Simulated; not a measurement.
Computed with DFT PBE, scalar-relativistic, plane waves, PAW. All cells share a 420 eV cutoff and Γ-centred k meshes spaced about 0.3 Å⁻¹ or finer (0.25 for metals, 2π included). No spin polarisation in the final relaxations.

Temperature and zero-point effects are left out. All come from trial cells, and lower structures may exist.

Question: Order these relaxed structures of NbC2 by energy, lowest first, with the energy over the lowest of them.
1.

```cif
data_structure
_symmetry_space_group_name_H-M 'I4/mcm'
_symmetry_Int_Tables_number 140
_cell_length_a 4.5436
_cell_length_b 4.5436
_cell_length_c 5.7389
_cell_angle_alpha 90.000
_cell_angle_beta 90.000
_cell_angle_gamma 90.000
_cell_volume 118.48
loop_
_atom_site_label
_atom_site_type_symbol
_atom_site_symmetry_multiplicity
_atom_site_Wyckoff_symbol
_atom_site_fract_x
_atom_site_fract_y
_atom_site_fract_z
_atom_site_occupancy
Nb1 Nb 4 a 0.00000 0.00000 0.75000 1
C1 C 8 h 0.10776 0.60776 0.00000 1
```

2.

```cif
data_structure
_symmetry_space_group_name_H-M 'P-6m2'
_symmetry_Int_Tables_number 187
_cell_length_a 3.1735
_cell_length_b 3.1735
_cell_length_c 3.9183
_cell_angle_alpha 90.000
_cell_angle_beta 90.000
_cell_angle_gamma 120.000
_cell_volume 34.17
loop_
_atom_site_label
_atom_site_type_symbol
_atom_site_symmetry_multiplicity
_atom_site_Wyckoff_symbol
_atom_site_fract_x
_atom_site_fract_y
_atom_site_fract_z
_atom_site_occupancy
Nb1 Nb 1 a 0.00000 0.00000 0.00000 1
C1 C 2 h 0.33333 0.66667 0.33113 1
```

3.

```cif
data_structure
_symmetry_space_group_name_H-M 'C2/c'
_symmetry_Int_Tables_number 15
_cell_length_a 5.3071
_cell_length_b 5.3222
_cell_length_c 5.9812
_cell_angle_alpha 90.000
_cell_angle_beta 96.612
_cell_angle_gamma 90.000
_cell_volume 167.82
loop_
_atom_site_label
_atom_site_type_symbol
_atom_site_symmetry_multiplicity
_atom_site_Wyckoff_symbol
_atom_site_fract_x
_atom_site_fract_y
_atom_site_fract_z
_atom_site_occupancy
Nb1 Nb 4 e 0.50000 0.92259 0.25000 1
C1 C 8 f 0.29216 0.81961 0.91480 1
```

4.

```cif
data_structure
_symmetry_space_group_name_H-M 'R-3m:H'
_symmetry_Int_Tables_number 166
_cell_length_a 3.1126
_cell_length_b 3.1126
_cell_length_c 12.1619
_cell_angle_alpha 90.000
_cell_angle_beta 90.000
_cell_angle_gamma 120.000
_cell_volume 102.04
loop_
_atom_site_label
_atom_site_type_symbol
_atom_site_symmetry_multiplicity
_atom_site_Wyckoff_symbol
_atom_site_fract_x
_atom_site_fract_y
_atom_site_fract_z
_atom_site_occupancy
Nb1 Nb 3 b 0.66667 0.33333 0.83333 1
C1 C 6 c 0.00000 0.00000 0.94476 1
```

Answer: 3 (0 meV/atom), 1 (129 meV/atom), 2 (145 meV/atom), 4 (176 meV/atom). Forms: 3 C2/c; 1 I4/mcm; 2 P-6m2; 4 R-3m. Counting C atoms around Nb (those within 1.25 times the shortest such distance or 1.15 times the sum of covalent radii): cell 3 has Nb 6; cell 1 has Nb 8; cell 2 has Nb 6; cell 4 has Nb 6. Cell 3 holds C–C pairs (shortest 1.38 Å); cell 1 holds C–C pairs (shortest 1.38 Å); cell 2 holds C–C pairs (shortest 1.32 Å); cell 4 holds C–C pairs (shortest 1.34 Å). Even the lowest lies +0.26 eV/atom against the elements.

With atoms moved at random, C2/c came back. Without a clear test, and held by symmetry: I4/mcm, P-6m2 and R-3m. Some candidate types were left out of the draw beforehand, so a known form may be missing.

Cost: 8 of the runs behind this (PBE cell relaxation; inputs of 3 to 6 atoms) needed 9.9 to 45 s of wall time each (median 20 s), on one thread of Intel Xeon 6975P-C (Granite Rapids). Launch command: `dft run input.yaml --threads 1 --pin off --max-ram 2560MiB --backend cpu --events-out ev --progress --plain --runs-dir out`. The hosts were shared with other jobs. The program was a development build.
